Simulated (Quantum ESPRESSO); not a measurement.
# HfGe (Pm-3m) in Quantum ESPRESSO: further runs, part 2 of 3

Quantum ESPRESSO 7.5. Earlier steps stand in the parts before.

## Step 3: Phonon dispersion, PBE

The input, pw.in:

```
&CONTROL
  calculation = 'scf'
  prefix = 'pwscf'
  outdir = './tmp'
  pseudo_dir = './pseudo'
  tprnfor = .true.
  tstress = .true.
  disk_io = 'low'
/
&SYSTEM
  ibrav = 0
  nat = 2
  ntyp = 2
  ecutwfc = 45
  ecutrho = 360
  nbnd = 20
  occupations = 'smearing'
  smearing = 'mv'
  degauss = 0.01469973
/
&ELECTRONS
  conv_thr = 4d-10
  electron_maxstep = 120
  mixing_beta = 0.5
/
ATOMIC_SPECIES
Hf   178.4900 hf_pbe_v1.uspp.F.UPF
Ge    72.6300 ge_pbe_v1.4.uspp.F.UPF
CELL_PARAMETERS angstrom
   3.5957693100    0.0000000000    0.0000000000
   0.0000000000    3.5957693100    0.0000000000
   0.0000000000    0.0000000000    3.5957693100
ATOMIC_POSITIONS crystal
Hf     0.0000000000    0.0000000000    0.0000000000
Ge     0.5000000000    0.5000000000    0.5000000000
K_POINTS automatic
6 6 6 0 0 0
```

The input, relax.in:

```
&CONTROL
  calculation = 'vc-relax'
  prefix = 'pwscf'
  outdir = './tmp'
  pseudo_dir = './pseudo'
  tprnfor = .true.
  tstress = .true.
  disk_io = 'low'
  nstep = 40
  forc_conv_thr = 0.0001
  etot_conv_thr = 1d-06
/
&SYSTEM
  ibrav = 0
  nat = 2
  ntyp = 2
  ecutwfc = 45
  ecutrho = 360
  nbnd = 20
  occupations = 'smearing'
  smearing = 'mv'
  degauss = 0.01469973
/
&ELECTRONS
  conv_thr = 4d-10
  electron_maxstep = 120
  mixing_beta = 0.5
/
&IONS
  ion_dynamics = 'bfgs'
/
&CELL
  cell_dynamics = 'bfgs'
  press = 0
  press_conv_thr = 0.2
/
ATOMIC_SPECIES
Hf   178.4900 hf_pbe_v1.uspp.F.UPF
Ge    72.6300 ge_pbe_v1.4.uspp.F.UPF
CELL_PARAMETERS angstrom
   3.5957693100    0.0000000000    0.0000000000
   0.0000000000    3.5957693100    0.0000000000
   0.0000000000    0.0000000000    3.5957693100
ATOMIC_POSITIONS crystal
Hf     0.0000000000    0.0000000000    0.0000000000
Ge     0.5000000000    0.5000000000    0.5000000000
K_POINTS automatic
6 6 6 0 0 0
```

The input, scf2.in:

```
&CONTROL
  calculation = 'scf'
  prefix = 'pwscf'
  outdir = './tmp'
  pseudo_dir = './pseudo'
  tprnfor = .true.
  tstress = .true.
  disk_io = 'low'
/
&SYSTEM
  ibrav = 0
  nat = 2
  ntyp = 2
  ecutwfc = 45
  ecutrho = 360
  nbnd = 20
  occupations = 'smearing'
  smearing = 'mv'
  degauss = 0.01469973
/
&ELECTRONS
  conv_thr = 1d-13
  electron_maxstep = 120
  mixing_beta = 0.5
  startingpot = 'file'
  startingwfc = 'file'
/
ATOMIC_SPECIES
Hf   178.4900 hf_pbe_v1.uspp.F.UPF
Ge    72.6300 ge_pbe_v1.4.uspp.F.UPF
CELL_PARAMETERS angstrom
   3.3480664306    0.0000000000    0.0000000000
   0.0000000000    3.3480664306    0.0000000000
   0.0000000000    0.0000000000    3.3480664306
ATOMIC_POSITIONS crystal
Hf     0.0000000000    0.0000000000    0.0000000000
Ge     0.5000000000    0.5000000000    0.5000000000
K_POINTS automatic
6 6 6 0 0 0
```

The input, ph.in:

```
phonon_bands of HfGe
&INPUTPH
  prefix = 'pwscf'
  outdir = './tmp'
  tr2_ph = 1d-18
  fildyn = 'dyn'
  niter_ph = 90
  alpha_mix(1) = 0.4
  ldisp = .true.
  nq1 = 2
  nq2 = 2
  nq3 = 2
/
```

The input, q2r.in:

```
&INPUT
  fildyn = 'dyn'
  zasr = 'crystal'
  flfrc = 'fc'
/
```

The input, matdyn.in:

```
&INPUT
  asr = 'crystal'
  flfrc = 'fc'
  flfrq = 'freq'
  q_in_cryst_coord = .true.
  flvec = ' '
/
80
 0.0000000000  0.0000000000  0.0000000000
 0.0000000000  0.0500000000  0.0000000000
 0.0000000000  0.1000000000  0.0000000000
 0.0000000000  0.1500000000  0.0000000000
 0.0000000000  0.2000000000  0.0000000000
 0.0000000000  0.2500000000  0.0000000000
 0.0000000000  0.3000000000  0.0000000000
 0.0000000000  0.3500000000  0.0000000000
 0.0000000000  0.4000000000  0.0000000000
 0.0000000000  0.4500000000  0.0000000000
 0.0000000000  0.5000000000  0.0000000000
 0.0500000000  0.5000000000  0.0000000000
 0.1000000000  0.5000000000  0.0000000000
 0.1500000000  0.5000000000  0.0000000000
 0.2000000000  0.5000000000  0.0000000000
 0.2500000000  0.5000000000  0.0000000000
 0.3000000000  0.5000000000  0.0000000000
 0.3500000000  0.5000000000  0.0000000000
 0.4000000000  0.5000000000  0.0000000000
 0.4500000000  0.5000000000  0.0000000000
 0.5000000000  0.5000000000  0.0000000000
 0.4642857143  0.4642857143  0.0000000000
 0.4285714286  0.4285714286  0.0000000000
 0.3928571429  0.3928571429  0.0000000000
 0.3571428571  0.3571428571  0.0000000000
 0.3214285714  0.3214285714  0.0000000000
 0.2857142857  0.2857142857  0.0000000000
 0.2500000000  0.2500000000  0.0000000000
 0.2142857143  0.2142857143  0.0000000000
 0.1785714286  0.1785714286  0.0000000000
 0.1428571429  0.1428571429  0.0000000000
 0.1071428571  0.1071428571  0.0000000000
 0.0714285714  0.0714285714  0.0000000000
 0.0357142857  0.0357142857  0.0000000000
 0.0000000000  0.0000000000  0.0000000000
 0.0277777778  0.0277777778  0.0277777778
 0.0555555556  0.0555555556  0.0555555556
 0.0833333333  0.0833333333  0.0833333333
 0.1111111111  0.1111111111  0.1111111111
 0.1388888889  0.1388888889  0.1388888889
 0.1666666667  0.1666666667  0.1666666667
 0.1944444444  0.1944444444  0.1944444444
 0.2222222222  0.2222222222  0.2222222222
 0.2500000000  0.2500000000  0.2500000000
 0.2777777778  0.2777777778  0.2777777778
 0.3055555556  0.3055555556  0.3055555556
 0.3333333333  0.3333333333  0.3333333333
 0.3611111111  0.3611111111  0.3611111111
 0.3888888889  0.3888888889  0.3888888889
 0.4166666667  0.4166666667  0.4166666667
 0.4444444444  0.4444444444  0.4444444444
 0.4722222222  0.4722222222  0.4722222222
 0.5000000000  0.5000000000  0.5000000000
 0.4666666667  0.5000000000  0.4666666667
 0.4333333333  0.5000000000  0.4333333333
 0.4000000000  0.5000000000  0.4000000000
 0.3666666667  0.5000000000  0.3666666667
 0.3333333333  0.5000000000  0.3333333333
 0.3000000000  0.5000000000  0.3000000000
 0.2666666667  0.5000000000  0.2666666667
 0.2333333333  0.5000000000  0.2333333333
 0.2000000000  0.5000000000  0.2000000000
 0.1666666667  0.5000000000  0.1666666667
 0.1333333333  0.5000000000  0.1333333333
 0.1000000000  0.5000000000  0.1000000000
 0.0666666667  0.5000000000  0.0666666667
 0.0333333333  0.5000000000  0.0333333333
 0.0000000000  0.5000000000  0.0000000000
 0.5000000000  0.5000000000  0.0000000000
 0.5000000000  0.5000000000  0.0454545455
 0.5000000000  0.5000000000  0.0909090909
 0.5000000000  0.5000000000  0.1363636364
 0.5000000000  0.5000000000  0.1818181818
 0.5000000000  0.5000000000  0.2272727273
 0.5000000000  0.5000000000  0.2727272727
 0.5000000000  0.5000000000  0.3181818182
 0.5000000000  0.5000000000  0.3636363636
 0.5000000000  0.5000000000  0.4090909091
 0.5000000000  0.5000000000  0.4545454545
 0.5000000000  0.5000000000  0.5000000000
```

The input, matdyn_dos.in:

```
&INPUT
  asr = 'crystal'
  flfrc = 'fc'
  dos = .true.
  fldos = 'phdos'
  nk1 = 9
  nk2 = 9
  nk3 = 9
  deltaE = 0.5
  flvec = ' '
  flfrq = ' '
/
```

The input, matdyn_mesh.in:

```
&INPUT
  asr = 'crystal'
  flfrc = 'fc'
  flfrq = 'mesh'
  q_in_cryst_coord = .true.
  flvec = ' '
/
512
 0.06250000  0.06250000  0.06250000
 0.06250000  0.06250000  0.18750000
 0.06250000  0.06250000  0.31250000
[... 509 further points of the even 8 x 8 x 8 mesh, shifted by half a step ...]
```

Potentials or basis: GBRV 1.5 PBE.

Started as:

```bash
$ OMP_NUM_THREADS=1 mpirun -n 4 pw.x -nk 4 -in pw.in > pw.out
$ OMP_NUM_THREADS=1 mpirun -n 4 pw.x -nk 4 -in relax.in > relax.out
$ OMP_NUM_THREADS=1 mpirun -n 4 pw.x -nk 4 -in scf2.in > scf2.out
$ OMP_NUM_THREADS=1 mpirun -n 4 ph.x -nk 4 -in ph.in > ph.out
$ OMP_NUM_THREADS=1 mpirun -n 1 q2r.x -in q2r.in > q2r.out
$ OMP_NUM_THREADS=1 mpirun -n 1 matdyn.x -in matdyn.in > matdyn.out
$ OMP_NUM_THREADS=1 mpirun -n 1 matdyn.x -in matdyn_dos.in > matdyn_dos.out
$ OMP_NUM_THREADS=1 mpirun -n 1 matdyn.x -in matdyn_mesh.in > matdyn_mesh.out
```

pw.out:

```text
This program is part of the open-source Quantum ESPRESSO suite
     for quantum simulation of materials; please cite
[... 6 lines left out ...]
     using ibrav=0 with symmetry is DISCOURAGED, use correct ibrav instead

     K-points division:     npool     =       4
     Subspace diagonalization in iterative solution of the eigenvalue problem:
     a serial algorithm will be used

     G-vector sticks info
     --------------------
     sticks:   dense  smooth     PW     G-vecs:    dense   smooth      PW
     Sum        1321     665    213                36257    12893    2205

     Using Slab Decomposition

     bravais-lattice index     =            0
     lattice parameter (alat)  =       6.7950  a.u.
     unit-cell volume          =     313.7416 (a.u.)^3
     number of atoms/cell      =            2
     number of atomic types    =            2
     number of electrons       =        26.00
     number of Kohn-Sham states=           20
     kinetic-energy cutoff     =      45.0000  Ry
     charge density cutoff     =     360.0000  Ry
     scf convergence threshold =      4.0E-10
     mixing beta               =       0.5000
     number of iterations used =            8  plain     mixing
     Exchange-correlation=  SLA  PW   PBX  PBC
                           (   1   4   3   4   0   0   0)

     celldm(1)=   6.795019  celldm(2)=   0.000000  celldm(3)=   0.000000
     celldm(4)=   0.000000  celldm(5)=   0.000000  celldm(6)=   0.000000

     crystal axes: (cart. coord. in units of alat)
               a(1) = (   1.000000   0.000000   0.000000 )
               a(2) = (   0.000000   1.000000   0.000000 )
               a(3) = (   0.000000   0.000000   1.000000 )

     reciprocal axes: (cart. coord. in units 2 pi/alat)
               b(1) = (  1.000000  0.000000  0.000000 )
               b(2) = (  0.000000  1.000000  0.000000 )
               b(3) = (  0.000000  0.000000  1.000000 )

     PseudoPot. # 1 for Hf read from file:
     hf_pbe_v1.uspp.F.UPF
     Pseudo is Ultrasoft + core correction, Zval = 12.0
     Generated by new atomic code, or converted to UPF format
     Using radial grid of  921 points,  8 beta functions with:
                l(1) =   0
                l(2) =   0
                l(3) =   0
                l(4) =   1
                l(5) =   1
                l(6) =   2
                l(7) =   2
                l(8) =   3
     Q(r) pseudized with  6 coefficients,  rinner =    1.200   1.200   1.200
                                                       1.200   1.200   1.200
                                                       1.200

     PseudoPot. # 2 for Ge read from file:
     ge_pbe_v1.4.uspp.F.UPF
     Pseudo is Ultrasoft + core correction, Zval = 14.0
     Generated by new atomic code, or converted to UPF format
     Using radial grid of  873 points,  6 beta functions with:
                l(1) =   0
                l(2) =   0
                l(3) =   1
                l(4) =   1
                l(5) =   2
                l(6) =   2
     Q(r) pseudized with  8 coefficients,  rinner =    1.400   1.400   1.400
                                                       1.400   1.400

     atomic species   valence    mass     pseudopotential
     Hf               12.00   178.49000     Hf( 1.00)
     Ge               14.00    72.63000     Ge( 1.00)

     48 Sym. Ops., with inversion, found

   Cartesian axes

     site n.     atom                  positions (alat units)
         1        Hf     tau(   1) = (   0.0000000   0.0000000   0.0000000  )
         2        Ge     tau(   2) = (   0.5000000   0.5000000   0.5000000  )

     number of k points=    20  Marzari-Vanderbilt smearing, width (Ry)=  0.0147
                       cart. coord. in units 2pi/alat
        k(    1) = (   0.0000000   0.0000000   0.0000000), wk =   0.0092593
        k(    2) = (   0.0000000   0.0000000   0.1666667), wk =   0.0555556
        k(    3) = (   0.0000000   0.0000000   0.3333333), wk =   0.0555556
        k(    4) = (   0.0000000   0.0000000  -0.5000000), wk =   0.0277778
        k(    5) = (   0.0000000   0.1666667   0.1666667), wk =   0.1111111
        k(    6) = (   0.0000000   0.1666667   0.3333333), wk =   0.2222222
[... 12 lines left out ...]
        k(   19) = (   0.3333333  -0.5000000  -0.5000000), wk =   0.0555556
        k(   20) = (  -0.5000000  -0.5000000  -0.5000000), wk =   0.0092593

     Dense  grid:    36257 G-vectors     FFT dimensions: (  45,  45,  45)

     Smooth grid:    12893 G-vectors     FFT dimensions: (  30,  30,  30)

     Check: negative core charge=   -0.000002

     Initial potential from superposition of free atoms

     starting charge      23.9991, renormalised to      26.0000

     negative rho (up, down):  1.166E-01 0.000E+00
     Starting wfcs are   22 randomized atomic wfcs

     Self-consistent Calculation

     iteration #  1     ecut=    45.00 Ry     beta= 0.50
     Davidson diagonalization with overlap
     ethr =  1.00E-02,  avg # of iterations =  3.2

     negative rho (up, down):  1.111E-01 0.000E+00
[... 76 lines left out ...]
     iteration # 10     ecut=    45.00 Ry     beta= 0.50
     Davidson diagonalization with overlap
     ethr =  1.29E-10,  avg # of iterations =  2.0

     negative rho (up, down):  1.129E-01 0.000E+00

     End of self-consistent calculation

          k = 0.0000 0.0000 0.0000 (  1575 PWs)   bands (ev):

   -51.5534 -20.0603 -20.0603 -20.0603 -12.9688 -12.9688 -12.9633 -12.9633
   -12.9633   0.9265  10.2223  10.2223  12.6638  12.6638  12.6638  14.0021
    14.0570  14.0570  14.0570  21.2539
[... 105 lines left out ...]
   -51.5445 -20.1539 -20.1539 -20.1237 -12.9705 -12.9690 -12.9690 -12.9475
   -12.9434   4.4672   7.9722   7.9722   9.0360  12.0450  13.6903  13.6903
    15.4735  15.8385  17.7164  18.6893

          k =-0.5000-0.5000-0.5000 (  1568 PWs)   bands (ev):

   -51.5437 -20.1508 -20.1508 -20.1508 -12.9692 -12.9692 -12.9692 -12.9433
   -12.9433   5.1253   7.7985   7.7985   7.7985  14.1436  14.1436  14.1436
    15.5019  15.5019  16.6835  18.0066

     the Fermi energy is    11.2962 ev

!    total energy              =    -372.61618545 Ry
     estimated scf accuracy    <          8.0E-11 Ry
     smearing contrib. (-TS)   =      -0.00125618 Ry
     internal energy E=F+TS    =    -372.61492927 Ry

     The total energy is F=E-TS. E is the sum of the following terms:
     one-electron contribution =    -148.46655241 Ry
     hartree contribution      =      91.26477852 Ry
     xc contribution           =    -133.79017653 Ry
     ewald contribution        =    -181.62297884 Ry

     convergence has been achieved in  10 iterations

     negative rho (up, down):  1.129E-01 0.000E+00

     Forces acting on atoms (cartesian axes, Ry/au):

     atom    1 type  1   force =     0.00000000    0.00000000    0.00000000
     atom    2 type  2   force =     0.00000000    0.00000000    0.00000000

     Total force =     0.000000     Total SCF correction =     0.000000

     Computing stress (Cartesian axis) and pressure

     negative rho (up, down):  1.129E-01 0.000E+00
          total   stress  (Ry/bohr**3)                   (kbar)     P=     -160.81
  -0.00109315   0.00000000   0.00000000         -160.81        0.00        0.00
   0.00000000  -0.00109315   0.00000000            0.00     -160.81        0.00
   0.00000000   0.00000000  -0.00109315            0.00        0.00     -160.81

=------------------------------------------------------------------------------=
   JOB DONE.
=------------------------------------------------------------------------------=
```

It took 6.8 min on 4 MPI ranks of Arm Neoverse V1, shared host; peak memory 0.6 GiB.

Results:

* Free energy: -5070.2388 eV
* Relaxed volume: 18.77 Å³/atom
* Relaxed cell: a = 3.348 Å, b = 3.348 Å, c = 3.348 Å, α = 90.00°, β = 90.00°, γ = 90.00°
* Space group after relaxing (to 0.05 Å): Pm-3m (No. 221)
* Pressure after relaxing: -0.2 GPa
* Band gap on the k mesh: none (metal or under the smearing width)
* Highest phonon frequency: 178 cm⁻¹
* Most unstable mode: 62i cm⁻¹

Step by step:
| step | energy change (eV) | largest force (eV/Å) | pressure (GPa) | volume (Å³) |
| --- | --- | --- | --- | --- |
| 1 | 0.0000 | 0.0000 | -16.08 | 46.49 |
| 2 | -0.3276 | 0.0000 | -11.82 | 42.78 |
| 3 | -0.5451 | 0.0000 | -0.22 | 37.60 |
| 4 | -0.5452 | 0.0000 | 0.05 | 37.51 |
| 5 | -0.5452 | 0.0000 | 0.00 | 37.53 |

Final structure:
```
CELL_PARAMETERS angstrom
3.34807 0.00000 0.00000
0.00000 3.34807 0.00000
0.00000 0.00000 3.34807
ATOMIC_POSITIONS crystal
Hf 0.00000 0.00000 0.00000
Ge 0.50000 0.50000 0.50000
```

Phonon frequencies in cm⁻¹ (negative: imaginary):
```
              q point             frequencies
(0.000, 0.000, 0.000)       0 0 0 143 143 143
(0.000, 0.350, 0.000)  -55 -55 84 114 114 152
(0.200, 0.500, 0.000)   -46 -42 50 87 146 160
(0.464, 0.464, 0.000)   -20 -14 30 41 177 178
(0.214, 0.214, 0.000)  -46 -44 73 116 129 155
(0.028, 0.028, 0.028)  -10 -10 15 142 143 143
(0.222, 0.222, 0.222)  -30 -30 43 130 141 141
(0.417, 0.417, 0.417)    55 79 79 123 123 136
(0.367, 0.500, 0.367)    48 50 88 110 139 142
(0.133, 0.500, 0.133)  -57 -24 45 104 136 158
(0.500, 0.500, 0.091)     -9 -9 40 48 175 175
(0.500, 0.500, 0.409)    79 79 90 109 127 127
```

Phonon frequencies at the corners of the path (cm⁻¹, interpolated; i marks imaginary ones):
| point | frequencies |
| --- | --- |
| Γ | 0 0 0 143 143 143 |
| X | 62i 62i 94 105 105 154 |
| M | 18i 18i 32 38 178 178 |
| R | 93 93 93 113 113 113 |

Phonon states per cell in windows of 20 cm⁻¹ (negative: imaginary):
```
from (cm⁻¹)  total    Hf    Ge
        -80   0.00  0.00  0.00
        -60   0.67  0.56  0.11
        -40   0.62  0.47  0.14
        -20   0.31  0.22  0.09
          0   0.21  0.14  0.07
         20   0.26  0.18  0.08
         40   0.54  0.39  0.16
         60   0.46  0.31  0.14
         80   0.28  0.06  0.22
        100   0.51  0.07  0.44
        120   0.57  0.12  0.45
        140   1.13  0.33  0.80
        160   0.43  0.14  0.29
```

Caveat: the mesh is thin for the phonons of a metal; some modes are imaginary; the volume moved by over 15 % at a fixed basis, so the end points are rough; the q mesh is small, so phonon branches between its points and thermal values are rough. Spin-orbit coupling is left out, which matters for the levels of Hf.

(Continued in part 3 of 3.)
